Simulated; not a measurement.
Single points with PBEsol, PAW, spin-restricted, at the geometries given.

**Question.** Rank them by the largest force on an atom, smallest first.
A.
N (420 eV, 19×19×19 mesh on the cell that ran, as a rule the primitive one, gaussian 0.1577 eV)
```cif
data_structure
_symmetry_space_group_name_H-M 'Im-3m'
_symmetry_Int_Tables_number 229
_cell_length_a 2.4152
_cell_length_b 2.4152
_cell_length_c 2.4152
_cell_angle_alpha 90.000
_cell_angle_beta 90.000
_cell_angle_gamma 90.000
_cell_volume 14.09
loop_
_atom_site_label
_atom_site_type_symbol
_atom_site_symmetry_multiplicity
_atom_site_Wyckoff_symbol
_atom_site_fract_x
_atom_site_fract_y
_atom_site_fract_z
_atom_site_occupancy
N1 N 2 a 0.00000 0.00000 0.00000 1
```
B.
HCl4 (420 eV, 6×6×6 mesh on the cell that ran, as a rule the primitive one, fermi-dirac 0.1 eV)
```
Cl H
1.0
    -3.98763    3.98763    3.59582
     3.98763   -3.98763    3.59582
     3.98763    3.98763   -3.59582
Cl H
8 2
Direct
  0.36100 0.80400 0.55700
  0.80400 0.74700 0.44300
  0.74700 0.80400 0.94300
  0.80400 0.36100 0.05700
  0.63900 0.19600 0.44300
  0.19600 0.63900 0.94300
  0.25300 0.19600 0.05700
  0.19600 0.25300 0.55700
  0.12500 0.87500 0.25000
  0.87500 0.12500 0.75000
```
C.
BaAg2Se2 (420 eV, 7×7×4 mesh on the cell that ran, as a rule the primitive one, fermi-dirac 0.1 eV)
```cif
data_structure
_symmetry_space_group_name_H-M 'P-3m1'
_symmetry_Int_Tables_number 164
_cell_length_a 4.4847
_cell_length_b 4.4847
_cell_length_c 7.3559
_cell_angle_alpha 90.000
_cell_angle_beta 90.000
_cell_angle_gamma 120.000
_cell_volume 128.12
loop_
_atom_site_label
_atom_site_type_symbol
_atom_site_symmetry_multiplicity
_atom_site_Wyckoff_symbol
_atom_site_fract_x
_atom_site_fract_y
_atom_site_fract_z
_atom_site_occupancy
Ba1 Ba 1 a 0.00000 0.00000 0.00000 1
Ag1 Ag 2 d 0.33333 0.66667 0.62250 1
Se1 Se 2 d 0.33333 0.66667 0.25290 1
```

**Answer.** A (0.00 eV/Å), C (0.23 eV/Å), B (0.57 eV/Å).

Origins: HCl4, a known structure type with other elements, at an estimated volume; N, a known structure type with other elements, at an estimated volume; BaAg2Se2, a known structure type with other elements, at an estimated volume. Caveats for one or more cells: many states at the Fermi level without spin polarisation, so a magnetic state may lie lower; wide smearing.

Run times: 3 timed runs behind this took 6 to 71 s of wall time each, on one thread (processor not recorded). The program was a development build.
